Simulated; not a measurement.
A set of 12 reactions (hydrogenolysis), with CCSD(T)/CBS values in kJ/mol:

```
                                              reaction      ΔE
                      `[GaH2][I]` + H₂ → `[GaH3]` + HI   129.5
                      `ClC(Cl)Br` + H₂ → `ClCBr` + HCl  -102.1
       `C/C=[C](\N)[AlH2]` + H₂ → `C/C=C/N` + `[AlH3]`    -3.9
                 `N#CC(F)(F)F` + H₂ → `FC(F)F` + `C#N`   -90.2
                 `C=C(F)B(S)Cl` + H₂ → `SBCl` + `C=CF`    -6.9
    `[NH2][In]([Cl])[Cl]` + H₂ → `[Cl][InH][Cl]` + NH₃   -10.9
`C[N](C)[Ga]([OH])[SH]` + H₂ → `[OH][GaH][SH]` + `CNC`    18.7
    `[SiH3]N[SiH2][SeH]` + H₂ → H₂Se + `[SiH3]N[SiH3]`    55.0
                 `C=CC[SiH3]` + H₂ → `C[SiH3]` + `C=C`   -54.6
                       `FB1CC1F` + H₂ → `FB1CC1` + H–F  -131.9
              `CN[SiH](O)O` + H₂ → `O[SiH2]O` + CH₃NH₂    56.4
         `N=C(S)N[SiH2]O` + H₂ → `O[SiH3]` + `N=C(N)S`    43.3
```

Gas-phase electronic energies from the program, PBE0-D4/def2-TZVP geometries. CCSD(T)/CBS is the MP2 limit (def2-TZVPP, def2-QZVPP) plus CCSD(T) − MP2 in def2-TZVPP, frozen cores. This one scheme is used for every species. Double bonds are as drawn, so ΔE can hold a change between cis and trans. DFT in def2-TZVPP. B3LYP here is the variant with VWN-RPA as its local correlation; programs differ in this. def2 core potentials past Kr. For Br, Ga, I, In, Se outer-core shells are correlated without core-valence functions, which leaves a few kJ/mol of doubt a bond. Scalar relativity is left out up to krypton. One conformer a species, not always the lowest.

Question: Give the mean, mean absolute and largest difference (level minus CCSD(T)/CBS, kJ/mol) for: PBE-D4, r2SCAN-D4, ωB97X-V, ωB97M-V, PBE, r2SCAN, PBE0, B3LYP, CCSD(T)/def2-TZVPP, HF/def2-QZVPP, MP2/def2-QZVPP, SCS-MP2/def2-QZVPP, HF/CBS(def2), CCSD/CBS(def2). (Estimate.)

Answer: Computed: 
```csv
level,mean,mean absolute,largest
PBE-D4,3.2,7.7,18.4
r2SCAN-D4,3.0,5.3,15.7
ωB97X-V,-3.1,6.2,14.4
ωB97M-V,-2.1,4.8,-12.0
PBE,-3.3,8.8,-20.0
r2SCAN,1.3,4.8,15.4
PBE0,-7.4,9.1,-21.9
B3LYP,-10.9,13.1,-24.4
CCSD(T)/def2-TZVPP,-2.5,3.3,-7.8
HF/def2-QZVPP,-24.2,24.3,-35.9
MP2/def2-QZVPP,5.6,6.6,9.2
SCS-MP2/def2-QZVPP,-0.5,1.3,-2.5
HF/CBS(def2),-24.2,24.3,-35.8
CCSD/CBS(def2),-5.3,5.3,-7.6
```

The largest T1 diagnostic in the set is 0.014, for `C#N` (customary mark 0.02).

CCSD(T)/CBS is a level of theory with its own doubt, and the functionals carry their triple-zeta basis error, so these figures describe this set and don't rank the functionals.

Wall-clock times of runs on species here (2 to 14 atoms): PBE0-D4/def2-TZVPP single point (37 runs), 0.05 to 6 s each on 2 to 4 threads, plus one NVIDIA H100 GPU for 2 of the runs; wB97X-V/def2-TZVPP single point (37 runs), 0.15 to 14 s each on 2 to 4 threads, plus one NVIDIA H100 GPU for 2 of the runs; PBE0-D4/def2-TZVP relaxation (37 runs), 0.15 to 98 s each on 2 to 4 threads, plus one NVIDIA H100 GPU for 2 of the runs; PBE0-D4/def2-TZVP vibrational analysis (32 runs), 0.15 s to 3.2 min each on 2 to 4 threads. They ran on various AMD EPYC, Arm Neoverse and Intel Xeon processors (where recorded). Some hosts and some GPUs were shared, and the program was a development build.
